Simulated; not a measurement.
Free-standing sheet of EuF2, relaxed with PBE+U+D3(BJ):

```
CELL_PARAMETERS angstrom
3.91323 0.00000 0.00000
-1.95661 3.38895 0.00000
0.00000 0.00000 32.00000
ATOMIC_POSITIONS crystal
Eu 0.00000 0.00000 0.50000
F 0.33333 0.66667 0.53095
F 0.66667 0.33333 0.46905
```

All runs: unnamed code, plane waves and PAW. First level: PBE+U+D3(BJ), scalar-relativistic. Plane waves to 420 eV, a k mesh through Γ of 9×9×1 on the computed 3-atom cell and Gaussian smearing (0.02 eV); U_eff Eu 6.00 eV on the f shells (Löwdin-orthogonalised atomic orbitals); collinear spin with starting moments 7.4 0.0 0.0 μB. No periodic images along c.

```json
{
  "Band gap on the sampled k points": "2.67 eV",
  "Least direct gap": "2.67 eV (the gap is direct)",
  "Ionisation potential from the Kohn-Sham band edge": "4.70 eV",
  "Electron affinity from the Kohn-Sham band edge": "2.03 eV",
  "Moment": "7.00 μB per cell"
}
```

**Question.** What does PBE+U+D3(BJ) with spin-orbit coupling give at the same atoms (9×9×1 mesh, 420 eV, moments along c)?

**Answer.** Band gap on the sampled k points 2.40 eV; least direct gap 2.40 eV (the gap is direct); ionisation potential from the Kohn-Sham band edge 4.43 eV; electron affinity from the Kohn-Sham band edge 2.03 eV.

The easy axis wasn't searched, and levels with spin-orbit coupling depend on the moments' direction.

The sheet is a generated trial structure of the 1T type, which may not exist.

Spin-orbit coupling narrows the gap by 0.27 eV: against the vacuum the valence top moves by +0.27 eV and the conduction bottom by 0.00 eV.

Wall times with 3 atoms in the input: PBE+U+D3(BJ) single point, 27 s; PBE+U+D3(BJ) single point with spin-orbit coupling, 2.5 min. They ran on 4 threads of Arm Neoverse V2. Launch command: `dft run input.yaml --threads 4 --pin off --max-ram 10240MiB --backend cpu --events-out ev --progress --plain --runs-dir out`. The times give a sense of scale, and aren't a controlled comparison. The hosts were shared, and the program was a development build.
